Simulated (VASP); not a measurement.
# Mg2Si in VASP: relaxation of the atoms with PBE

Aim: the relaxation of the atoms of Mg2Si with PBE.

Program: VASP 6.6.1. These are calculated values, not measurements. Logs are shortened: lines on timing, memory, paths and dates and some standing lists are left out, and cuts for length are marked.

## 1. The structure

The cell holds a slab with vacuum, 9 atoms: a = 4.497 Å, b = 4.497 Å, c = 23.179 Å, α = 90.00°, β = 90.00°, γ = 120.00°.

The cell was built by a generator and needn't be a form met in nature.

## 2. Relaxation of the atoms, PBE

The input, INCAR:

```
PREC = Accurate ; ENCUT = 700
EDIFF = 1E-6 ; ISMEAR = 0
SIGMA = 0.03 ; LREAL = False
LASPH = True ; NELM = 120
ALGO = Normal ; ISIF = 2
LWAVE = False ; LCHARG = False
LDIPOL = True ; IDIPOL = 3
DIPOL = 0.5 0.5 0.500 ; GGA = PE
IBRION = 2 ; NSW = 90
EDIFFG = -0.01 ; KPAR = 2
```

The input, KPOINTS:

```
regular mesh
0
Gamma
  7 7 1
```

The input, POSCAR:

```
Mg2Si
1.0
    4.4968172700      0.0000000000      0.0000000000
   -2.2484086800      3.8943579900      0.0000000000
    0.0000000000      0.0000000000     23.1790215300
Mg Si
6 3
Direct
    0.0000000000      0.0000000000      0.3019972200
    0.3333330000      0.6666670000      0.3811983300
    0.6666670000      0.3333330000      0.4603994400
    0.0000000000      0.0000000000      0.5396005600
    0.3333330000      0.6666670000      0.6188016700
    0.6666670000      0.3333330000      0.6980027800
    0.6666670000      0.3333330000      0.3415956100
    0.3333330000      0.6666670000      0.5000021700
    0.0000000000      0.0000000000      0.6584043900
```

Potentials or basis: VASP PAW PBE potentials, release 64 (Mg, Si).

Started as:

```bash
$ cat potpaw_PBE.64/Mg/POTCAR potpaw_PBE.64/Si/POTCAR > POTCAR
$ mpirun -np 2 vasp_std > vasp.out
```

OUTCAR:

```text
PREC = Accurate
   ENCUT = 700
   EDIFF = 1E-6
   ISMEAR = 0
   LREAL = False
   LASPH = True
   NELM = 120
   ISIF = 2
   GGA = PE
   IBRION = 2
   NSW = 90
   EDIFFG = -0.01

 ion  position               nearest neighbor table
   1  0.000  0.000  0.302-   7 2.75   7 2.75   7 2.75   2 3.18   2 3.18   2 3.18
   2  0.333  0.667  0.381-   7 2.75   7 2.75   7 2.75   8 2.75   3 3.18   3 3.18   1 3.18   1 3.18
                             1 3.18   3 3.18
   3  0.667  0.333  0.460-   8 2.75   8 2.75   8 2.75   7 2.75   2 3.18   2 3.18   4 3.18   4 3.18
                             4 3.18   2 3.18
   4  0.000  0.000  0.540-   8 2.75   8 2.75   8 2.75   9 2.75   5 3.18   3 3.18   5 3.18   5 3.18
                             3 3.18   3 3.18
   5  0.333  0.667  0.619-   8 2.75   9 2.75   9 2.75   9 2.75   6 3.18   6 3.18   4 3.18   4 3.18
                             4 3.18   6 3.18
   6  0.667  0.333  0.698-   9 2.75   9 2.75   9 2.75   5 3.18   5 3.18   5 3.18
   7  0.667  0.333  0.342-   1 2.75   1 2.75   1 2.75   2 2.75   2 2.75   2 2.75   3 2.75
   8  0.333  0.667  0.500-   5 2.75   4 2.75   4 2.75   4 2.75   3 2.75   3 2.75   3 2.75   2 2.75

   9  0.000  0.000  0.658-   6 2.75   6 2.75   6 2.75   5 2.75   5 2.75   5 2.75   4 2.75

  LATTYP: Found a hexagonal cell.
 ALAT       =     4.4968172700
 C/A-ratio  =     5.1545393416

  Lattice vectors:

 A1 = (   4.4968172700,   0.0000000000,   0.0000000000)
 A2 = (  -2.2484086800,   3.8943579900,   0.0000000000)
 A3 = (   0.0000000000,   0.0000000000,  23.1790215300)

Analysis of symmetry for initial positions (statically):
=====================================================================
 Subroutine PRICEL returns:
 Original cell was already a primitive cell.

 Routine SETGRP: Setting up the symmetry group for a
 hexagonal supercell.

 Subroutine GETGRP returns: Found 12 space group operations
 (whereof  6 operations were pure point group operations)
 out of a pool of 24 trial point group operations.

The static configuration has the point symmetry C_3v.
 The point group associated with its full space group is D_3d.

Analysis of symmetry for dynamics (positions and initial velocities):
=====================================================================
 Subroutine PRICEL returns:
 Original cell was already a primitive cell.

 Routine SETGRP: Setting up the symmetry group for a
 hexagonal supercell.

 Subroutine GETGRP returns: Found 12 space group operations
 (whereof  6 operations were pure point group operations)
 out of a pool of 24 trial point group operations.

The dynamic configuration has the point symmetry C_3v.
 The point group associated with its full space group is D_3d.

 Subroutine INISYM returns: Found 12 space group operations
 (whereof  6 operations are pure point group operations),
 and found     1 'primitive' translations

----------------------------------------------------------------------------------------

                                     Primitive cell

  volume of cell :     405.9160

  direct lattice vectors                    reciprocal lattice vectors
     4.496817270  0.000000000  0.000000000     0.222379505  0.128390870  0.000000000
    -2.248408680  3.894357990  0.000000000     0.000000000  0.256781735  0.000000000
     0.000000000  0.000000000 23.179021530     0.000000000  0.000000000  0.043142460

  length of vectors
     4.496817270  4.496817291 23.179021530     0.256781736  0.256781735  0.043142460

  position of ions in fractional coordinates (direct lattice)
     0.000000000  0.000000000  0.301997220
     0.333333000  0.666667000  0.381198330
     0.666667000  0.333333000  0.460399440
     0.000000000  0.000000000  0.539600560
     0.333333000  0.666667000  0.618801670
     0.666667000  0.333333000  0.698002780
     0.666667000  0.333333000  0.341595610
     0.333333000  0.666667000  0.500002170
     0.000000000  0.000000000  0.658404390

  ion indices of the primitive-cell ions
   primitive index   ion index
                 1           1
                 2           2
                 3           3
                 4           4
                 5           5
[... 32 lines left out ...]
            Coordinates               Weight
  0.000000  0.000000  0.000000      1.000000
  0.142857 -0.000000  0.000000      6.000000
  0.285714  0.000000  0.000000      6.000000
  0.428571 -0.000000  0.000000      6.000000
  0.142857  0.142857  0.000000      6.000000
  0.285714  0.142857  0.000000     12.000000
  0.428571  0.142857  0.000000      6.000000
  0.285714  0.285714  0.000000      6.000000
   k-points           NKPTS =      8   k-points in BZ     NKDIM =      8   number of bands    NBANDS=     17
   number of dos      NEDOS =    301   number of ions     NIONS =      9
   total plane-waves  NPLWV = 320000
   dimension x,y,z NGX =    40 NGY =   40 NGZ =  200
   dimension x,y,z NGXF=    80 NGYF=   80 NGZF=  400
   ions per type =               6   3
   NGX,Y,Z   is equivalent  to a cutoff of  14.79, 14.79, 14.34 a.u.
   NGXF,Y,Z  is equivalent  to a cutoff of  29.58, 29.58, 28.69 a.u.
 SYSTEM =  unknown system
   PREC   = accura    normal or accurate (medium, high low for compatibility)
   ISTART =      0    job   : 0-new  1-cont  2-samecut
   ICHARG =      2    charge: 1-file 2-atom 10-const
   ISPIN  =      1    spin polarized calculation?
   LNONCOLLINEAR =      F non collinear calculations
   LSORBIT =      F    spin-orbit coupling
   LASPH  =      T    aspherical Exc in radial PAW
   ENCUT  =  700.0 eV  51.45 Ry    7.17 a.u.   9.70  9.70 50.00*2*pi/ulx,y,z
   NELM   =    120;   NELMIN=  2; NELMDL= -5     # of ELM steps
   EDIFF  = 0.1E-05   stopping-criterion for ELM
   LREAL  =      F    real-space projection
   EDIFFG = -.1E-01   stopping-criterion for IOM
   NSW    =     90    number of steps for IOM
   IBRION =      2    ionic relax: 0-MD 1-quasi-New 2-CG
   NFREE  =      1    steps in history (QN), initial steepest desc. (CG)
   ISIF   =      2    stress and relaxation
   ISYM   =      2    0-nonsym 1-usesym 2-fastsym
   POTIM  = 0.5000    time-step for ionic-motion
   TEBEG  =    0.0;   TEEND  =   0.0 temperature during run
   PSTRESS=    0.0 pullay stress
   NELECT =      24.0000    total number of electrons
   NUPDOWN=      -1.0000    fix difference up-down
   EMIN   =  10.00;   EMAX   =-10.00  energy-range for DOS
   EFERMI =   0.00;   METHOD = LEGACY
   ISMEAR =     0;   SIGMA  =   0.03  broadening in eV -4-tet -1-fermi 0-gaus
   EFERMI_NEDOS =   21; number of points for ismear=-14 and -15
   IALGO  =     38    algorithm
   IMIX   =      4    mixing-type and parameters
     AMIX     =   0.40;   BMIX     =  1.00
     AMIX_MAG =   1.60;   BMIX_MAG =  1.00
  volume/ion in A,a.u.               =      45.10       304.36
  Fermi-wavevector in a.u.,A,eV,Ry     =   0.637774  1.205217  5.534239  0.406755
  Thomas-Fermi vector in A             =   1.702892
   LORBIT       =      0    0 simple, 1 ext, 2 COOP (PROOUT), +10 PAW based schemes
   GGA     = PE    functional components
   LHFCALC =     F    Hartree Fock is set to
   AEXX    =    0.0000 exact exchange contribution
   IVDW    =     0    specifies the selected vdW correction
   LEPSILON=     F    determine dielectric tensor
   LRPA    =     F    only Hartree local field effects (RPA)
 conjugate gradient relaxation of ions
 non-spin polarized calculation
 Gauss-broadening in eV      SIGMA  =   0.03
  energy-cutoff  :      700.00
  volume of cell :      405.92
 maximum number of plane-waves:     17098
 NGX is ok and might be reduce to    40
   NGX = 19   NGY = 19   NGZ =101

--------------------------------------- Ionic step        1  -------------------------------------------

 number of electron      24.0000000 magnetization

 Free energy of the ion-electron system (eV)
  ---------------------------------------------------
  ext. energy  EPLUGINS =         0.00000000
  ---------------------------------------------------
  free energy    TOTEN  =       -25.29558192 eV

  energy without entropy =      -25.29558192  energy(sigma->0) =      -25.29558192

------------------------ aborting loop because EDIFF is reached ----------------------------------------

  FORCE on cell =-STRESS in cart. coord.  units (eV):
  Direction    XX          YY          ZZ          XY          YZ          ZX
  --------------------------------------------------------------------------------------
  -------------------------------------------------------------------------------------
  Total       -2.1002067     -2.1002067     -1.0036079      0.0000000      0.0000000      0.0000000
  in kB       -8.2896542     -8.2896542     -3.9613065      0.0000001      0.0000000      0.0000000
  external PRESSURE =      -6.8468717 kB  Pullay stress =       0.0000000 kB
[... 110 lines left out ...]
  FREE ENERGIE OF THE ION-ELECTRON SYSTEM (eV)
  ---------------------------------------------------
  free  energy   TOTEN  =       -25.4151198962 eV

  energy  without entropy=      -25.4151198962  energy(sigma->0) =      -25.41511990

[... ionic steps 4 to 9 ...]

--------------------------------------- Ionic step       10  -------------------------------------------

 number of electron      24.0000000 magnetization

------------------------ aborting loop because EDIFF is reached ----------------------------------------
[... 81 lines left out ...]
--------------------------------------- Ionic step       12  -------------------------------------------

 number of electron      24.0000000 magnetization

 dipolmoment           0.000000      0.000000     -0.000213 electrons x Angstroem

 Free energy of the ion-electron system (eV)
  ---------------------------------------------------
  ext. energy  EPLUGINS =         0.00000000
  ---------------------------------------------------
  free energy    TOTEN  =       -25.43186422 eV

  energy without entropy =      -25.43186422  energy(sigma->0) =      -25.43186422

 E-fermi :   0.0915     XC(G=0):  -4.7915

 val. band max:       -0.0771072586   @ k =   0.0000   0.0000   0.0000
 cond. band min:       0.5354378367   @ k =   0.4286  -0.0000   0.0000
 fundamental gap:      0.6125450953
 Fermi energy:         0.0915046595

 k-point     1 :       0.0000    0.0000    0.0000
  band No.  band energies     occupation
      1      -8.8584      2.00000
      2      -8.3979      2.00000
      3      -7.8464      2.00000
      4      -4.0206      2.00000
      5      -2.5160      2.00000
      6      -1.0315      2.00000
[... 139 lines left out ...]
      6      -3.6568      2.00000
[... 9 lines left out ...]
     16       2.3754      0.00000
     17       3.3220      0.00000

------------------------ aborting loop because EDIFF is reached ----------------------------------------

 vacuum level on the upper side and lower side of the slab       (xc-potential included)        -0.008        -0.005

  FORCE on cell =-STRESS in cart. coord.  units (eV):
  Direction    XX          YY          ZZ          XY          YZ          ZX
  --------------------------------------------------------------------------------------
  -------------------------------------------------------------------------------------
  Total       -1.0524369     -1.0524369     -0.0386437      0.0000000      0.0000000     -0.0000000
  in kB       -4.1540376     -4.1540376     -0.1525291      0.0000000      0.0000000     -0.0000000
  external PRESSURE =      -2.8202014 kB  Pullay stress =       0.0000000 kB
[... 24 lines left out ...]
  FREE ENERGIE OF THE ION-ELECTRON SYSTEM (eV)
  ---------------------------------------------------
  free  energy   TOTEN  =       -25.4318642247 eV

  energy  without entropy=      -25.4318642247  energy(sigma->0) =      -25.43186422

 reached required accuracy - stopping structural energy minimisation

 vacuum level on the upper side and lower side of the slab         3.257         3.260
```

Wall time 17 min (2 MPI ranks of Intel Xeon Platinum 8375C at 2.90GHz (Ice Lake), shared host); peak memory 0.75 GiB.

What came out:

```yaml
Free_energy: -25.4319 eV
Energy_gained_by_relaxing: 15.1 meV/atom
Ionic_steps: 12
Largest_force_after_relaxing: 0.006 eV/Å
Band_gap_on_the_k_mesh: 0.61 eV, indirect (least direct gap 1.32 eV)
```

Forces on the atoms (eV/Å):
```
Mg   0.000  0.000 -0.001
Mg   0.000  0.000  0.002
Mg   0.000  0.000 -0.004
Mg   0.000  0.000  0.004
Mg   0.000  0.000 -0.002
Mg   0.000  0.000  0.001
Si   0.000  0.000  0.006
Si   0.000  0.000  0.000
Si   0.000  0.000 -0.006
```

Step by step:
```
step  energy change (eV)  largest force (eV/Å)  pressure (GPa)
   1              0.0000                0.5683           -0.68
   2             -0.0499                0.4543           -0.66
   3             -0.1195                0.1689           -0.56
   4             -0.1203                0.1810           -0.55
   5             -0.1268                0.0913           -0.52
   6             -0.1304                0.0709           -0.47
   7             -0.1321                0.0465           -0.44
   8             -0.1341                0.0400           -0.40
   9             -0.1332                0.1155           -0.29
  10             -0.1345                0.0447           -0.36
  11             -0.1360                0.0216           -0.31
  12             -0.1363                0.0056           -0.28
```

Final structure:
```yaml
crystal:
  lattice:
    - [4.49682, 0.00000, 0.00000]
    - [-2.24841, 3.89436, 0.00000]
    - [0.00000, 0.00000, 23.17902]
  atoms:
    - { symbol: Mg, position: [0.00000, 0.00000, 0.31032] }
    - { symbol: Mg, position: [0.33333, 0.66667, 0.38209] }
    - { symbol: Mg, position: [0.66667, 0.33333, 0.45968] }
    - { symbol: Mg, position: [0.00000, 0.00000, 0.54032] }
    - { symbol: Mg, position: [0.33333, 0.66667, 0.61791] }
    - { symbol: Mg, position: [0.66667, 0.33333, 0.68968] }
    - { symbol: Si, position: [0.66667, 0.33333, 0.33883] }
    - { symbol: Si, position: [0.33333, 0.66667, 0.50000] }
    - { symbol: Si, position: [0.00000, 0.00000, 0.66117] }
```

Levels at points of the mesh, in eV from the valence-band top:
| k point | band 10 | band 11 | band 12 | band 13 | band 14 | band 15 |
| --- | --- | --- | --- | --- | --- | --- |
| (0.00, 0.00, 0.00) | -0.27 | 0.00 | 0.00 | 1.32 | 1.60 | 1.99 |
